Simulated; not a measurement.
⁵⁷Fe Mössbauer parameters in BaFe₂S₃

Cell: a structure deposited in the COD whose atoms were relaxed with PBE, the cell held.

```xyz
12
Lattice="4.3918 -5.6095 0.0000 4.3918 5.6095 0.0000 0.0000 0.0000 5.2860" Properties=species:S:1:pos:R:3 pbc="T T T"
Ba    4.3918    2.0792    1.3215
Ba    4.3918   -2.0792    3.9645
Fe    7.5093    0.0000    0.0000
Fe    1.2742    0.0000    2.6430
Fe    1.2742    0.0000    0.0000
Fe    7.5093    0.0000    2.6430
S     6.2508   -1.1949    1.3215
S     2.5327    1.1949    3.9645
S     6.2508    1.1949    3.9645
S     2.5327   -1.1949    1.3215
S     4.3918   -4.4350    1.3215
S     4.3918    4.4350    3.9645
```

Sites (sets of like atoms) are named by element and the number of their first atom in this list.

All values are calculated (DFT, PBE+U (U = 4.0 eV on Fe d), plane waves and PAW, scalar-relativistic, collinear spin, 420 eV cutoff, Γ-centred 7×7×9 k-points, Fermi–Dirac smearing 0.05 eV), not measured. Start moments as typed (μB): 0 0 4 -4 4 -4 0 0 0 0 0 0 by atom.

Isomer shifts (against α-Fe) follow from the electron density at the nucleus, δ = α(ρ − ρ₀), with α = -0.366 mm s⁻¹ a₀³ and ρ₀ = 14904.00 a₀⁻³ from a line fitted to 10 measured compounds at this level of theory (rms miss 0.11 mm/s). ΔE_Q = ½eQV_zz(1 + η²/3)^½ with Q = 0.160 b for the 14.4 keV state. B_c is the Fermi-contact field along the atom's own moment; orbital and dipolar fields are not included.

Problem. Where do the absorption lines lie when the magnetic splitting is averaged out (above the ordering temperature, with the gradients of this state)?

Solution. Fe (4 atoms a cell): δ = 0.33, |ΔE_Q| = 1.99 mm/s, a doublet at -0.67 and 1.32 mm/s.

Problem. And the six lines of Fe from the contact field alone, leaving the quadrupole term aside?

Solution. With |B_c| = 18.7 T and nuclear moments 0.090604 and -0.15532 μN the lines lie at -2.69, -1.42, -0.15, 0.80, 2.07, 3.34 mm/s, in the ratio 3:2:1:1:2:3 for a powder.

At this cell the PBE+U pressure is 12 GPa, so with PBE+U the cell would grow if it were relaxed. The entry's cell may itself be off. The largest force is 3.4 eV/Å, so the atoms aren't at the calculated equilibrium and relaxing them would move these values. With these PAW files V_zz is typically within 2 to 3 % of all-electron values, but misses above 10 % occur on Fe. The magnetic order is the one that the run reached from its start moments, not necessarily the measured one. Semilocal functionals underestimate the core's spin polarisation, so contact fields of ionic iron come out too small in magnitude.

Cost: the run behind this (12 atoms in its input) took 3.1 min of wall time on 4 threads of Intel Xeon Gold 6455B (Sapphire Rapids), with a peak memory of 4.8 GiB. The command was `dft run input.yaml --threads 4 --pin off --max-ram 10240MiB --backend cpu --events-out ev --progress --plain --runs-dir out`. The host was shared with other jobs. The program was a development build.
